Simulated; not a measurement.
Crystal: TeO₂, fluorite type, 3 atoms in the cell.

Theory: development build, r²SCAN, plane waves, PAW datasets (generated soft set 1).

Cutoff 500 eV; k-mesh 11×11×11 Γ-centred; Fermi–Dirac smearing of 0.1 eV; no spin polarisation; no spin–orbit coupling.

Task: What equilibrium volume, lattice constant and bulk modulus does this give?

Result: V₀ = 12.645 Å³/atom (a₀ = 5.334 Å), B₀ = 181 GPa, B₀′ = 4.45. The points behind the fit:

```
V (Å³/atom)   a (Å)  E − E(min) (meV/atom)  P (GPa)
     11.979  5.2384                  21.24    11.02
     12.369  5.2947                   2.94     4.18
     12.760  5.3499                   0.00    -1.61
     13.151  5.4039                  10.05    -6.50
     13.541  5.4569                  31.06   -10.62
```

The stress includes the program's correction for the finite plane-wave basis.

This cubic structure is a model: it isn't the usual form of the substance at ambient conditions, and such phases are metastable or hypothetical.
